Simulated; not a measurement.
CdO, DFT, PBE, all-electron LAPW, Dirac equation with spin-orbit coupling, run on 1 thread of Arm Neoverse V1 on a shared host.

The cell was built from the CsCl type and relaxed in the same program, and has space group Pm-3m; it needn't be a known or the stable phase.

Command: `dft run input.yaml --threads 1 --pin off --max-ram 2048MiB --backend cpu --events-out ev --progress --plain --runs-dir out`

```yaml
crystal:
  lattice:
    - [2.9325338615, 0.0, 0.0]
    - [0.0, 2.9325338615, 0.0]
    - [0.0, 0.0, 2.9325338615]
  atoms:
    - { symbol: Cd, position: [0.0, 0.0, 0.0] }
    - { symbol: O, position: [0.5, 0.5, 0.5] }
kpoints:
  mp_grid: { grid: [13, 13, 13] }
  band_path:
    path:
      - [0.0, 0.0, 0.0]
      - [0.0, 0.5, 0.0]
      - [0.5, 0.5, 0.0]
      - [0.0, 0.0, 0.0]
      - [0.5, 0.5, 0.5]
      - [0.0, 0.5, 0.0]
      - [0.5, 0.5, 0.5]
      - [0.5, 0.5, 0.0]
    npoints: 5
scf:
  occupations: { method: fermi_dirac, width: 0.03 }
hamiltonian:
  xc: pbe
  pseudopotentials: { kind: all_electron, lapw: { basis_error: 0.00025 } }
output:
  forces: true
  stress: true
  eigenvalues: true
magnetization:
  noncollinear: true
  spin_orbit: true
```

(1) How large is the problem that the program sets up?

(2) About how long does it take, and how much memory does it use?

(3) And the same cell and mesh by PAW with the default files, asked for forces, stress, eigenvalues, efg, noncollinear, spin_orbit and the same band path, on the same hardware?

Results:

(1) 84 irreducible k-points, 305 plane waves at Γ, 44 bands.

(2) 3.1 min of wall time for 7 SCF iterations, with a peak of 0.71 GiB. Times on shared machines scatter by tens of per cent.

(3) 18 s, peak memory 0.5 GiB.
